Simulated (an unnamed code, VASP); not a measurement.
# Two plane-wave programs on In3Sb

The input INCAR:

```
ALGO = Normal
EDIFF = 1E-6
ENCUT = 520
GGA = PE
ISIF = 2
ISMEAR = 0
LASPH = True
LCHARG = False
LREAL = False
LWAVE = False
NBANDS = 30
NELM = 100
PREC = Accurate
SIGMA = 0.1
```

Contents of KPOINTS:

```
k-points
0
Gamma
  4 4 4
```

File POSCAR:

```
In3Sb
1.0
   -3.2958343300      3.2958343300      3.2958343300
    3.2958343300     -3.2958343300      3.2958343300
    3.2958343300      3.2958343300     -3.2958343300
In Sb
3 1
Direct
    0.0000000000      0.5000000000      0.5000000000
    0.5000000000      0.0000000000      0.5000000000
    0.5000000000      0.5000000000      0.0000000000
    0.0000000000      0.0000000000      0.0000000000
```

Input for the unnamed code:

```yaml
crystal:
  lattice:
    - [-3.29583433, 3.29583433, 3.29583433]
    - [3.29583433, -3.29583433, 3.29583433]
    - [3.29583433, 3.29583433, -3.29583433]
  atoms:
    - { symbol: In, position: [0.0, 0.5, 0.5] }
    - { symbol: In, position: [0.5, 0.0, 0.5] }
    - { symbol: In, position: [0.5, 0.5, 0.0] }
    - { symbol: Sb, position: [0.0, 0.0, 0.0] }
basis:
  ecutwfc: 420
kpoints:
  mp_grid: { grid: [4, 4, 4] }
hamiltonian:
  xc: pbe
scf:
  occupations: { method: gaussian, width: 0.1 }
  lower_state_search: "off"
output:
  forces: true
  stress: true
  eigenvalues: true
```

Alike in both runs: task single point; functional PBE; k mesh 4 × 4 × 4; occupations gaussian, width 0.1 eV; no spin polarisation.

```csv
,VASP,unnamed code
version,VASP 6.6.1,unnamed code
potentials or method,"VASP PAW PBE potentials, release 64 (In_d, Sb)","scalar-relativistic, plane waves, PAW"
plane-wave cutoff (eV),520,420
valence electrons in the cell,44,54
```

VASP gave:

```
gap on the k mesh at the Fermi level (eV) : none
pressure (GPa)                            : -4.5
```

Problem. Which values does the unnamed code return?

Solution. gap on the k mesh at the Fermi level (eV): none; pressure (GPa): -4.4.

A gap of «none» marks a metal or a gap that the smearing closes. The functional is the same, so the differences come from potentials, cutoffs and numerics. The two sets of potentials don't hold the same shells in valence.

The runs have no spin-orbit coupling, so splittings on Sb are missing.

How long it took:

|  | unnamed code | VASP |
| --- | --- | --- |
| wall time | 2.7 s | not given |
| run on | 1 thread | 1 core |
| processor | Arm Neoverse V1 | AMD EPYC 7R13 (Zen 3) |
| launch command | `dft run input.yaml --threads 1 --pin off --max-ram 2048MiB --backend cpu --events-out ev --progress --plain --runs-dir out` | `mpirun -np 1 vasp_std > vasp.out` |

Each time is that of a single run on a host shared with other jobs, which can slow it. A time includes anything else that the run computed. The unnamed code was a development build. These times show the scale of the cost.
